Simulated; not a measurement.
## Surface calculation: hcp Ru (10-10), 6 layers

The slab is cut from the hcp crystal, the stable phase, as relaxed on PAW files (13.49 Å³/atom), with 16 Å of vacuum and a dipole correction:

```xyz
6
Lattice="2.7034 0.0000 0.0000 0.0000 4.2641 0.0000 0.0000 0.0000 21.4628" Properties=species:S:1:pos:R:3 pbc="T T T"
Ru    2.0275    3.1981    8.0000
Ru    0.6758    1.0660    8.7804
Ru    0.6758    3.1981   10.3412
Ru    2.0275    1.0660   11.1216
Ru    2.0275    3.1981   12.6824
Ru    0.6758    1.0660   13.4628
```

Computed with an electronic-structure code; functional r²SCAN, scalar-relativistic. Settings: a Γ-centred 12×8×1 k mesh, Fermi–Dirac smearing of 0.08 eV, no spin polarisation. Methods: LAPW: all electrons, basis error target 1 meV/atom; PAW: frozen-core files, cutoff 500 eV.

The bulk energy comes from a cell in the slab's orientation on a 12×8×7 mesh. The surface energy is (E(slab) − N·E(bulk))/2A at zero smearing, the mean of both faces; thin slabs carry quantum-size effects.

The PAW files were made under PBE.

**Question.** As cut, the LAPW slab lies 4.709 eV above 6 atoms of bulk. What surface energy is that?

**Answer.** Over two faces of 11.53 Å² it is 204.3 meV/Å², and times 16.02 J/m² per eV/Å² that gives γ = 3.273 J/m².

**Question.** What do relaxation and the other method give, and what work function comes out?

**Answer.** 

```
method  γ as cut (J/m²)  γ relaxed (J/m²)  Φ as cut (eV)  Φ relaxed (eV)
  LAPW            3.273             3.165           4.76            4.81
   PAW            3.271             3.163           4.76            4.80
```

**Question.** How do the spacings between the planes relax?

**Answer.** From the bottom face up: d12 -17.8 % of 0.780 Å, d23 +2.0 % of 1.561 Å, d34 -6.2 % of 0.780 Å, d45 +2.0 % of 1.561 Å, d56 -17.8 % of 0.780 Å.

**Question.** What changes if relativity is switched off, at the same positions?

**Answer.** LAPW then gives: no gap, work function 4.64 eV.

**Question.** A 3d core hole is made on one atom of each kind in every 1×1 cell (PAW hole dataset, neutral cell, valence without spin). What does it cost by layer?

**Answer.** layer 1 281.53 eV, layer 2 281.81 eV, layer 3 282.21 eV. Shifts between layers mean more than the absolute values, and a whole layer of holes screens otherwise than one hole.

**Question.** In the relaxed 1×1 cell, replace the outer, then the middle Ru by Rh, which changes a whole layer. What shift does this Z+1 picture give?

**Answer.** E(outer) − E(middle) = -0.59 eV by LAPW and -0.59 eV by PAW; a positive value puts the surface line at higher binding energy.

Time and hardware: 12 timed runs behind this (inputs of 4 to 6 atoms) took 16 s to 10 min of wall time each (median 3.5 min), on 2 threads of Arm Neoverse V2. Launch command: `dft run input.yaml --threads 2 --pin off --max-ram 4096MiB --backend cpu --events-out ev --progress --plain --runs-dir out`. The hosts were shared, so the times are rough. The program was a development build.
